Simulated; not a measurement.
Start of a relaxation of MgZnO₂:

```
Mg Zn O
1.0
     3.27733    0.00000    0.00000
     0.00000    3.27733    0.00000
     0.00000    0.00000    4.63485
Mg Zn O
1 1 2
Direct
  0.00000 0.00000 0.00000
  0.50000 0.50000 0.50000
  0.00000 0.00000 0.50000
  0.50000 0.50000 0.00000
```

Level of theory: DFT PBE, scalar-relativistic, plane waves, PAW. Cutoff 420 eV, Gaussian smearing, Γ-centred meshes. Cell and atoms relax first on a coarse mesh and then on a converged one. In between, the cell is made exact in the group found at 0.06 Å. The steps can't lower the symmetry of their start. No spin polarisation.

A guess keeps its type if space group and coordination stay and the shape of the cell changes little (axis ratios within about 15 %, angles within 6°); the volume may change.

Question: Does it keep its structure type, or change into something else?

Answer: It keeps its type. The symmetry stays P4/mmm (No. 123). The volume per atom shrinks by 20.4 %, from 12.4 to 9.9 Å³. The shortest distance goes from 2.32 Å (Mg–O and Zn–O) to 2.14 Å (Mg–O and Zn–O). The ratio c/a of the conventional cell changes by a factor of 1.00. Counting neighbours within 15 % of an atom's shortest distance, the start has Mg 6, O 6, Zn 6 and the end Mg 6, O 6, Zn 6.

Formation energies are uncorrected and refer to the elements' standard structures at the same level (O₂ as a molecule).

Question: At what energy does it end?

Answer: −1.984 eV/atom.

The last run used a 10×10×6 mesh (in the run's order of axes) for its 4-atom cell and Gaussian smearing of 0.02 eV. Symmetry constrained the relaxation, so the result can be a saddle point. Another cell of MgZnO2 relaxed alike, in P-4m2, lies 29 meV/atom lower, so this cell isn't the stable form at this level.

Wall-clock times with 4 atoms in the input, where recorded: PBE single point, 2.2 s; PBE cell relaxation (3 runs), 11 to 90 s each. They ran on one thread of Intel Xeon at 2.7 GHz. Launch command: `dft run input.yaml --threads 1 --pin off --max-ram 2560MiB --backend cpu --events-out ev --progress --plain --runs-dir out`. The times give a sense of scale, and aren't a controlled comparison. The hosts were shared, so the times are rough. The program was a development build.
